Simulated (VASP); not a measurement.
# MgI₂: on-the-fly training of a machine-learned force field

MgI₂, P-3m1 (no. 164), 27 atoms in the cell. PBE with D3(BJ), machine-learned force field (on-the-fly training); PAW potentials I, Mg (PBE set).

Atoms in the training cell: 27; Temperature the field is meant for (K): 590; Ensemble of the training: NVT, Langevin, temperature ramp.

## Input

INCAR:
```
SYSTEM = MgI2
  ALGO = Normal
  EDIFF = 1E-6
  ENCUT = 260
  GGA = PE
  IBRION = 0
  ISIF = 2
  ISMEAR = 0
  ISYM = 0
  IVDW = 12
  KPAR = 2
  LANGEVIN_GAMMA = 10 10
  LASPH = .True.
  LCHARG = .False.
  LREAL = Auto
  LWAVE = .False.
  MDALGO = 3
  ML_LMLFF = .True.
  ML_MB = 1200
  ML_MCONF = 600
  ML_MODE = train
  NCORE = 4
  NELM = 80
  NELMIN = 4
  NSW = 3000
  NWRITE = 0
  POTIM = 2
  PREC = Normal
  RANDOM_SEED = 851289 0 0
  SIGMA = 0.05
  TEBEG = 300
  TEEND = 770
```

KPOINTS:
```
k-points
0
Gamma
  1 1 2
```

POSCAR:
```
MgI2
1.0
   12.420000000000      0.000000000000      0.000000000000
   -6.210000000000     10.756035515100      0.000000000000
    0.000000000000      0.000000000000      6.880000000000
I Mg
18 9
Direct
    0.214654345640      0.103723487693      0.747834055621
    0.227421942052      0.450781611273      0.750956741855
    0.217363572587      0.773400066212      0.756529759628
    0.564213846272      0.112632687198      0.739244226767
    0.555388919109      0.453369772436      0.751769323609
    0.546954314721      0.777310898385      0.739855587441
    0.884487737270      0.108388886043      0.743779243852
    0.891386259757      0.444092534227      0.744859611122
    0.893182391371      0.782406929345      0.735671307808
    0.107135435369      0.216751355050      0.248489925365
    0.104939743263      0.555670972069      0.249669601096
    0.106718075347      0.883043278757      0.246544851769
    0.435392468380      0.214662510756      0.251960340690
    0.442349375951      0.562083775591      0.256249310952
    0.435552159296      0.890406895431      0.240392006155
    0.778059169891      0.222465612950      0.232659042544
    0.775936700664      0.554128691412      0.258389539522
    0.774128801377      0.893005881058      0.240415935206
   -0.003944629482     -0.004688380773      0.012634284496
    0.009527413115      0.346898177890      0.005598107957
    0.006426865790      0.671356217279     -0.005290216883
    0.336761444071      0.007532824892     -0.003458291557
    0.334186213303      0.333214943246      0.005312934531
    0.331145531757      0.665816751942      0.002113791529
    0.664751840084     -0.004825045873      0.007812061423
    0.657043741127      0.326633194310     -0.011184521466
    0.670332246121      0.664655098209     -0.008468340510
```

Commands:
```
cat potpaw_PBE.64/I/POTCAR potpaw_PBE.64/Mg/POTCAR > POTCAR
# POSCAR: the crystal's sites, moved at random by about 0.06 A along each axis
mpirun -np 8 vasp_std > vasp.out
cp ML_ABN ../ML_AB.train
```

## Result

- MD steps with a DFT calculation: 182
- MD steps: 3000
- Force error on the training data while learning (meV/Å): 12.5
- Energy error on the training data while learning (meV/atom): 0.333
- Last threshold of the force error (eV/Å): 0.0093

Errors on the training data as learning went on:

| MD step | Energy (meV/atom) | Forces (meV/Å) | Stress (kbar) |
|---|---|---|---|
| 1 | 0.600 | 18.5 | 23.46 |
| 5 | 0.010 | 19.0 | 0.01 |
| 8 | 0.010 | 12.2 | 0.01 |
| 92 | 0.033 | 6.6 | 0.06 |
| 267 | 0.066 | 7.4 | 0.09 |
| 443 | 0.121 | 8.3 | 0.09 |
| 688 | 0.156 | 9.3 | 0.11 |
| 953 | 0.193 | 9.7 | 0.11 |
| 1187 | 0.206 | 10.2 | 0.12 |
| 1411 | 0.225 | 10.8 | 0.13 |
| 1966 | 0.243 | 11.2 | 0.14 |
| 2268 | 0.290 | 11.5 | 0.14 |
| 2670 | 0.332 | 11.7 | 0.15 |
| 3000 | 0.333 | 12.5 | 0.15 |

DFT calculations in each fifth of the run: 59, 40, 27, 24, 32.

ML_LOGFILE:
```
ML_LOGFILE 0.2.5

* MEMORY INFORMATION ********************

Estimated memory consumption for ML force field generation (MB):

Persistent allocations for force field  :    198.1
|
|-- CMAT for basis  :     27.2
|-- SINV for basis  :      6.8
|-- FMAT for basis  :    139.4
|-- DESC for basis  :      3.2
|-- DESC product matrix  :      3.4

Persistent allocations for ab initio data     :      1.5
|
|-- Ab initio data  :      1.4
|-- Ab initio data (new)  :      0.1

Temporary allocations for sparsification  :     71.5
|
|-- SVD matrices  :     71.4

Other temporary allocations  :     18.8
|
|-- Descriptors  :      3.4
|-- Regression  :     11.6
|-- Prediction  :      3.8

Total memory consumption  :    296.6

********************

* MACHINE LEARNING SETTINGS ********************

General settings
------------------------------------------------------------
Machine learning operation mode in strings (supertag)  :         train (I) ML_MODE
Machine learning operation mode  :             0     ML_ISTART
Machine learning force field type  :        kernel     ML_TYPE
Controls the verbosity of the output at each MD step when machine learning is used  :             1     ML_OUTPUT_MODE
[... 436 lines left out ...]

Program part                                         system clock (sec)       cpu time (sec)
---------------------------------------------------|--------------------|-------------------
Setup (file I/O, parameters,...)                   |              0.197 |              0.196
Descriptor and design matrix                       |             15.683 |             13.827
Sparsification of configurations                   |              2.695 |              2.403
Regression                                         |              4.627 |              4.012
Prediction                                         |             36.067 |             31.336
---------------------------------------------------|--------------------|-------------------
TOTAL                                              |             59.269 |             51.774

********************
```

Limits: These errors are on the data that the field was fitted to, not on fresh structures.

VASP 6.6.1 took 1836 s on 8 cores (Intel Xeon 6975P-C (Granite Rapids)), a shared host.
